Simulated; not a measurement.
input.yaml

```yaml
crystal:
  lattice:
    - [4.9225963477, 0.0, 0.0]
    - [0.0, 4.9225963477, 0.0]
    - [0.0, 0.0, 4.9225963477]
  atoms:
    - { symbol: Cs, position: [0.0, 0.0, 0.0] }
hamiltonian:
  xc: r2scan
  pseudopotentials:
    kind: paw
    paw:
      Cs: "pseudopotentials/Cs.paw"
basis:
  ecutwfc: 500
  fft_grid_basis: typed
kpoints:
  mp_grid: { grid: [7, 7, 7], shift: [0, 0, 0] }
magnetization:
  spin_polarized: false
scf:
  occupations: { method: fermi_dirac, width: 0.1 }
relax:
  max_steps: 60
  f_tol: 0.01
  cell: {}
```

and its output:

```
Engine: dft, x86_64-unknown-linux-gnu
Pseudopotentials: kind: paw
Pseudopotential: Cs, paw, valence charge 9, recommended cutoff 500 eV (meta_gga) 
Functional definition: r2SCAN
  parameter k0 = 0.174
  parameter k1 = 0.065
  parameter a1 = 4.9479
  exchange = r2scan_x(k0 = k0, k1 = k1, a1 = a1)
  correlation = r2scan_c
Crystal: 1 atoms, lattice volume = 119.284 Å³
Basis set: ecut = 500 eV, 2969 PW (Γ), exchange–correlation on 144×144×144 points (64 copies of the dense FFT grid, shifted against one another)
Bands: 9, of which v1, the nominal top of the filled ones, is band 5 counted from 1 (4 counted from 0)
Symmetry: 48 space group operations
Space group: Pm-3m (ITA 221), of the structure as read, at distance tolerance 4.9e-5 Å
k-points: 20 of 343
Non-local potential: Cs, projectors of the file, l = 0: 3, l = 1: 2, l = 2: 2, l = 3: 2
PAW form: soft (Blöchl's): semilocal exchange-correlation on the pseudo side does not see the compensation charge
PAW frozen core: Cs, regenerated for the run's functional (the file was generated under x = pbe(κ = 0.804, μ = 0.2195149727645171), c = pbe(β = 0.06672455060314922))
PAW one-centre angular grid: Cs, 302 points (default); XC on 160 Gauss nodes
Initial density: superposition of atomic densities (neutral atoms: chi_scale 0, normalization atom), corrected by the library's trained network
Initial wavefunctions: pseudopotential atomic-orbital guess
Functional: x = r2scan, c = r2scan; τ floored in thin density (d = 2e-4 eV/Å³)
SCF iter   1: F=—  HF=-5685.846606 eV  |F-HF|=—  |Δ(HF+E_count)|=         —  Δρ=2.10e-3  dr2=7.74e-3  dr2_τ=1.58e-4  ethr=1.77e-3  ⟨swp⟩=6.1  Hψ=1527  notcnv=0
SCF iter   2: F=—  HF=-5685.847412 eV  |F-HF|=—  |Δ(HF+E_count)|=   8.07e-4  Δρ=1.17e-3  dr2=3.23e-3  dr2_τ=6.99e-5  ethr=8.60e-5  ⟨swp⟩=2.4  Hψ=517  notcnv=0
SCF iter   3: F=—  HF=-5685.848335 eV  |F-HF|=—  |Δ(HF+E_count)|=   9.22e-4  Δρ=1.75e-4  dr2=1.03e-4  dr2_τ=4.81e-6  ethr=3.59e-5  ⟨swp⟩=2.0  Hψ=340  notcnv=0
SCF iter   4: F=—  HF=-5685.848387 eV  |F-HF|=—  |Δ(HF+E_count)|=   5.20e-5  Δρ=1.73e-5  dr2=1.37e-6  dr2_τ=9.79e-8  ethr=1.14e-6  ⟨swp⟩=2.0  Hψ=276  notcnv=0
SCF iter   5: F=—  HF=-5685.848385 eV  |F-HF|=—  |Δ(HF+E_count)|=   1.43e-6  Δρ=4.79e-6  dr2=5.54e-8  dr2_τ=1.27e-9  ethr=1.52e-8  ⟨swp⟩=2.0  Hψ=264  notcnv=0
SCF iter   6: F=-5685.848385 eV  HF=-5685.848385 eV  |F-HF|=4.09e-10  |Δ(HF+E_count)|=   1.25e-9  Δρ=7.58e-7  dr2=1.80e-9  dr2_τ=2.68e-11  ethr=6.15e-10  ⟨swp⟩=2.6  Hψ=650  notcnv=0
SCF 1 converged in 6 iterations: F = -5685.848385 eV  dr2 = 1.80e-9
...
Basis set: ecut = 500 eV, 3191 PW (Γ), exchange–correlation on 160×160×160 points (64 copies of the dense FFT grid, shifted against one another)
Initial wavefunctions: pseudopotential atomic-orbital guess (no wavefunctions were taken with the density)
iter 1 solved again at ethr=5.53e-8 eV; its pass at ethr=3.10e-3 eV (dr2=4.97e-6 eV) is discarded
SCF iter   1: F=—  HF=-5685.851051 eV  |F-HF|=—  |Δ(HF+E_count)|=         —  Δρ=3.50e-6  dr2=5.12e-9  dr2_τ=2.78e-9  ethr=5.53e-8  ⟨swp⟩=3.5  Hψ=2160  notcnv=0
SCF iter   2: F=—  HF=-5685.851051 eV  |F-HF|=—  |Δ(HF+E_count)|=   2.53e-7  Δρ=1.67e-6  dr2=8.00e-10  dr2_τ=1.76e-9  ethr=5.69e-11  ⟨swp⟩=2.2  Hψ=292  notcnv=0
SCF iter   3: F=—  HF=-5685.851051 eV  |F-HF|=—  |Δ(HF+E_count)|=   8.84e-9  Δρ=5.00e-7  dr2=4.80e-11  dr2_τ=1.31e-10  ethr=8.89e-12  ⟨swp⟩=2.0  Hψ=284  notcnv=0
SCF iter   4: F=—  HF=-5685.851051 eV  |F-HF|=—  |Δ(HF+E_count)|=  6.67e-10  Δρ=1.49e-7  dr2=1.43e-11  dr2_τ=9.72e-12  ethr=1.00e-12  ⟨swp⟩=6.5  Hψ=751  notcnv=0
SCF iter   5: F=-5685.851051 eV  HF=-5685.851051 eV  |F-HF|=1.82e-12  |Δ(HF+E_count)|=  1.25e-10  Δρ=1.71e-8  dr2=8.71e-13  dr2_τ=6.26e-14  ethr=1.00e-12  ⟨swp⟩=5.9  Hψ=674  notcnv=0
SCF 4 converged in 5 iterations: F = -5685.851051 eV  dr2 = 8.71e-13
relax step   4: F+E_penalty+E_count = -5685.85105081 eV  Δ(F+E_penalty+E_count) = -7.637e-6 eV  max|allowed force component| = 0.000e0 eV/Å  Δτ_max = 0.0000 Å  P = +0.006 GPa  Ω = 126.926 Å³  stress off target by 6.21e-3 GPa  SCF on the basis re-selected at this cell (its energy is not comparable with the rows above)  (5 SCF iters)
basis re-selected at this cell: Δ(F+E_penalty+E_count) = -7.637e-6 eV, ΔP = +0.000 GPa vs the last step (what re-selecting the basis moved, of the pressure what is left beyond the Pulay correction that the steps carried, after the strain that the cell walked since its last selection, with what the two solves' SCF thresholds leave and, on support functions, any second-order correction that the steps lacked; it is no measure of the basis error at this ecutwfc). The dense FFT grid was sized anew with the basis: this SCF ran on 40×40×40 points, the steps before it on 36×36×36, so part of this shift can come from that change (see relax.cell in the input reference). This SCF's stress stands 6.21e-3 GPa from its target on what of the cell is left free (relax.cell.stress_tol is 5.00e-2 GPa) and its largest allowed force component is 0.00e0 eV/Å (relax.f_tol is 1.00e-2 eV/Å): within both
SCF converged after 5 iterations
Free energy (F): -5685.851051 eV
Harris-Foulkes:  -5685.851051 eV  (|F-HF|=1.82e-12)
Internal energy: -5685.808762 eV  (E = F + TS)
E sigma→0 (E₀):  -5685.829907 eV
Entropy (-TS):   -0.042288 eV (-42.288 meV/atom)
Fermi energy:    1.931442 eV
--- Per-component energies (eV) ---
  E_band       = -101.967668
  E_kinetic    = 140.696476
  E_local      = -421.494421  (includes V_loc(G=0)·N_el)
  E_nonlocal   = 29.265290
  E_hartree    = 149.027623
  E_xc         = -160.799369
  E_vxc        = -135.491179  (∫ρ·V_xc dr)
  E_paw        = -5093.302697  (= ΣΔE_a)
  E_vpaw       = -19.793184  (= ΣTr[D̂ρ^β])
  E_aug_tail   = -0.000000  (compensation charges beyond the density's cutoff)
  E_vtau       = 6.794111  (kinetic-family band-sum trace: ∫τ·v_τ [+ j·A + Jᵃ·Aᵃ] dr)
  E_ewald      = -329.251545
  E_core_change = 0.049879  (= ΣΔE_core)
  E_smearing   = -0.042288  (= −TS)
  E_closure    = 0.000000  (closes the sum)
  Σ components = -5685.851051   (vs F -5685.851051, Δ=0.00e0)
--- Forces (eV/Å), atoms counted from 1 ---
  atom   1  Cs    -0.00000000    -0.00000000     0.00000000
  max |Σ_I F_I| component: 1.28e-34 eV/Å
--- Stress (GPa, compression-positive) ---
        0.006207      -0.000000       0.000000
       -0.000000       0.006207      -0.000000
        0.000000      -0.000000       0.006207
  P = ⅓ Tr σ = 0.0062 GPa (0.062 kbar)
--- Relaxed structure (3 steps of the walk, 3 accepted, 1 SCFs on fresh bases) ---
  F+E_penalty+E_count = -5685.85105081 eV   max|allowed force component| = 0.000e0 eV/Å   (the final SCF, on the basis selected at the relaxed cell)
  cell:  # Å, volume = 126.9263 Å³
    - [5.025553186029689, -8.024708101613482e-36, -8.185202263645752e-34]
    - [-1.548768663611402e-33, 5.025553186029689, -1.2839532962581572e-34]
    - [5.135813185032629e-34, -1.2839532962581572e-34, 5.025553186029689]
  atoms:
    - { symbol: Cs, position: [0.0, 0.0, 0.0] }
```

Command:

```sh
dft run input.yaml --threads 1 --pin off --max-ram 3584MiB --backend cpu --events-out ev --progress --plain --runs-dir out
```

On 1 thread of Intel(R) Xeon(R) Platinum 8259CL CPU @ 2.50GHz (Skylake/Cascade Lake) (shared host) this took about 24 s of wall time and 23 s of CPU time.
